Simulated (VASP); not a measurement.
# A VASP 6.6.1 single-point calculation on MgSe

INCAR

```
LASPH = .TRUE.
ENCUT = 250
NSW = 0
ISMEAR = -1
LREAL = .FALSE.
EDIFF = 1E-7
LCHARG = .FALSE.
SIGMA = 0.02
NELM = 120
LWAVE = .FALSE.
IBRION = -1
NBANDS = 11
GGA = AM
PREC = Accurate
ISIF = 2
```

KPOINTS

```
KPOINTS created by Atomic Simulation Environment
0
Gamma
8 8 8
0 0 0
```

POSCAR

```
Mg Se
 1.0000000000000000
     0.0000000000000000    3.0627477308000000    3.0627477308000000
     3.0627477308000000    0.0000000000000000    3.0627477308000000
     3.0627477308000000    3.0627477308000000    0.0000000000000000
 Mg  Se
   1   1
Cartesian
  0.0000000000000000  0.0000000000000000  0.0000000000000000
  1.5313738654000000  1.5313738654000000  1.5313738654000000
```

The recommended PBE PAW datasets give the neutral cell 8 valence electrons.

Command

```
mpirun -np 1 vasp_std
```

Question: How does this run end, and what does it give?

Answer: It converged. Results: gap between bands v and c on the k mesh 2.28 eV; least direct gap on the k mesh 2.28 eV; pressure -3.3 GPa. Band v is the last that the valence electrons fill when counted band by band, and c is the next.

OSZICAR

```
N       E                     dE             d eps       ncg     rms          rms(c)
DAV:   1     0.137328214775E+02    0.13733E+02   -0.21626E+03   654   0.300E+02
DAV:   2    -0.696857378396E+01   -0.20701E+02   -0.20017E+02   773   0.710E+01
DAV:   3    -0.793553455051E+01   -0.96696E+00   -0.96633E+00   781   0.172E+01
DAV:   4    -0.794042682668E+01   -0.48923E-02   -0.48922E-02   730   0.148E+00
DAV:   5    -0.794046113768E+01   -0.34311E-04   -0.34311E-04   775   0.120E-01    0.291E+00
DAV:   6    -0.758686552624E+01    0.35360E+00   -0.77296E-01   665   0.298E+00    0.169E+00
DAV:   7    -0.755167739471E+01    0.35188E-01   -0.25390E-01   722   0.186E+00    0.961E-01
DAV:   8    -0.755805541542E+01   -0.63780E-02   -0.18464E-02   680   0.652E-01    0.350E-01
DAV:   9    -0.755774072643E+01    0.31469E-03   -0.68538E-04   755   0.115E-01    0.189E-01
DAV:  10    -0.755799011051E+01   -0.24938E-03   -0.85382E-04   695   0.123E-01    0.314E-02
DAV:  11    -0.755802851822E+01   -0.38408E-04   -0.12264E-04   752   0.423E-02    0.345E-02
DAV:  12    -0.755803277603E+01   -0.42578E-05   -0.17813E-05   758   0.179E-02    0.405E-03
DAV:  13    -0.755803286584E+01   -0.89816E-07   -0.29308E-07   740   0.262E-03
   1 F= -.75580329E+01 E0= -.75580329E+01  d E =-.126777E-10
```

On sound settings PBE gives a gap of 2.27 eV on its mesh and a pressure of -2.6 GPa for the intended cell.

The VASP run behind this (2 atoms in its input) took 6.9 s (wall time) on one MPI rank of Intel Xeon Platinum 8488C. The host was shared with other jobs, which can slow a run.
